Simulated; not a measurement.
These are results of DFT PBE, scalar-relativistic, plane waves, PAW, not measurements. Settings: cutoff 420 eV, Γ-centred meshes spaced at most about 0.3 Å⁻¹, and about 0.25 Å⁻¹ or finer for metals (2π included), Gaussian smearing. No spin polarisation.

These are static total energies at zero pressure.

**Question.** Order these relaxed structures of Si₂Sb₅Se by energy, lowest first, with the energy over the lowest of them.
A. Space group I4/mmm (No. 139), tetragonal, a = 5.963 Å, c = 11.789 Å. Si has 4 Sb at 2.95–2.98 Å and 2 Se at 2.98 Å; Sb on a site of symmetry -4m2 has 2 Si at 2.95 Å and 4 Sb at 2.98 Å; around Sb on a site of symmetry 4mm lie 1 Se at 2.90 Å and 5 Sb at 2.98–2.99 Å; Se has 2 Sb at 2.90 Å and 4 Si at 2.98 Å; 1 more site not described.
B. Space group P3m1 (No. 156), trigonal, a = 4.151 Å, c = 16.657 Å. Si on its first site has 1 Si at 2.38 Å and 3 Sb at 2.67 Å; around Si on its second site lie 1 Si at 2.38 Å and 3 Se at 2.50 Å; around Sb on its first site lie 3 Si at 2.67 Å; Se is surrounded by 3 Si at 2.50 Å; 4 more sites not described.
C. Space group P3m1 (No. 156), trigonal, a = 4.182 Å, c = 16.619 Å. Si on its first site is surrounded by 1 Si at 2.37 Å and 3 Sb at 2.68 Å; Si on its second site has 1 Si at 2.37 Å and 3 Sb at 2.68 Å; Sb on its first site has 3 Si at 2.68 Å; Se has 3 Sb at 2.73 Å; 4 more sites not described.
D. Space group P4mm (No. 99), tetragonal, a = 5.848 Å, c = 6.219 Å. Around Si lie 1 Sb at 2.67 Å and 4 Sb at 2.93 Å; Sb on a site of symmetry 4mm is surrounded by 5 Sb at 2.86–2.97 Å and 1 Sb at 3.36 Å; Sb on a second site of symmetry 4mm has 1 Sb at 2.86 Å, 4 Si at 2.93 Å and 1 Sb at 3.36 Å; around Se lie 5 Sb at 2.80–2.97 Å and 1 Sb at 3.41 Å; 2 more sites not described.

**Answer.** B (0 meV/atom), C (29 meV/atom), D (91 meV/atom), A (132 meV/atom). Counting Sb or Si atoms around Se (for each partner element, those within 1.25 times its shortest distance or 1.15 times the sum of covalent radii, where it is the nearest in units of that sum or under 1.3; a plus sign parts groups by distance over the sum of covalent radii): B has Se 3; C has Se 3; D has Se 5+1; A has Se 2+4. B holds Si–Si pairs (shortest 2.38 Å) and Sb–Sb nets (shortest 2.89 Å); C holds Si–Si pairs (shortest 2.37 Å) and Sb–Sb nets (shortest 2.90 Å); D holds Sb–Sb nets (shortest 2.86 Å); A holds Sb–Sb bonds in all directions (shortest 2.98 Å). All come from invented guesses. Even the lowest of the cells shown lies +0.09 eV/atom against the elements.

The k mesh leaves some 4 meV/atom of noise in the energy of each metallic cell. Weakly bound directions are ill-defined at this level, which has no dispersion term (P3m1 at 31.1 Å³/atom, P3m1 at 31.5 Å³/atom), and this can change margins and order among such cells. These runs have no spin–orbit coupling, which can matter for Sb. Cells relaxed within their symmetry can be saddle points. Some structure types and database cells were kept out of the candidates from the start, so a known form may be missing.
